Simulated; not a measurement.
## Calculated O-17 NMR of the central transition for WO3 at a changed volume

Cell: a COD entry, relaxed with PBE at fixed cell and then changed (volume scaled by 1.04).

Space group P2_1/c (No. 14); a = 5.3302, b = 5.1955, c = 7.7507 Å, β = 92.05°.

| site | Wyckoff | site symmetry | x | y | z |
| --- | --- | --- | --- | --- | --- |
| W | 4e | 1 | 0.2550 | 0.2630 | 0.2863 |
| O5 | 4e | 1 | 0.9584 | 0.0443 | 0.2083 |
| O9 | 4e | 1 | 0.4494 | 0.9542 | 0.2084 |
| O13 | 4e | 1 | 0.2519 | 0.3343 | 0.0077 |

One atom of each set is listed.

Level of theory: DFT, PBE, plane waves and PAW (field gradients read without the response of the frozen cores, which leaves them typically 4 to 6 % off), scalar-relativistic, 420 eV cutoff, Γ-centred 4×4×3 k-points, Fermi–Dirac smearing 0.02 eV.

O-17 has I = 5/2 and Q = -25.58 mb (Pyykkö 2018); at 21.1 T its Larmor frequency is ν₀ = 121.8 MHz. Only the quadrupole interaction is simulated: positions count from each site's isotropic chemical shift, and J coupling is left out, as are shift anisotropy and dipolar coupling, which fast spinning averages.

Task: What does the O-17 spectrum (fast magic-angle spinning) show for each site?

Result: 

```csv
site,first shell,C_Q (MHz),η,P_Q (MHz),δ_QIS (ppm),breadth (kHz)
O5,"2 W at 1.85–2.02 Å, angle 156°",-2.74,0.38,2.80,-3.17,0.893
O9,"2 W at 1.86–2.01 Å, angle 150°",-3.02,0.12,3.03,-3.70,0.999
O13,"2 W at 1.79–2.19 Å, angle 154°",-1.82,0.17,1.83,-1.36,0.370
```

δ_QIS = −(ν_Q²/30ν₀²)[I(I+1) − 3/4](1 + η²/3) × 10⁶ ppm with ν_Q = 3|C_Q|/[2I(2I−1)]; it falls as 1/B₀² in ppm, and the breadth as 1/B₀ in kHz.

At O5 V_zz points along the shorter of its two bonds, to W (within 9°). At O9 V_zz runs parallel to the line that joins its two neighbours (within 12°). At O13 V_zz points along the longer of its two bonds, to W (within 5°).

Without spin–orbit coupling the gradients at and beside W can be off by some per cent, at some sites by more. The atoms aren't relaxed in the changed cell (largest force 0.8 eV/Å).

Time and hardware: the run behind this (16 atoms in its input) took 14 s of wall time on one thread of AMD EPYC 9R14 (Zen 4), with a peak memory of 0.63 GiB. Launch command: `dft run input.yaml --threads 1 --pin off --max-ram 3072MiB --backend cpu --events-out ev --progress --plain --runs-dir out`. The host was shared, so the time is rough. The program was a development build.
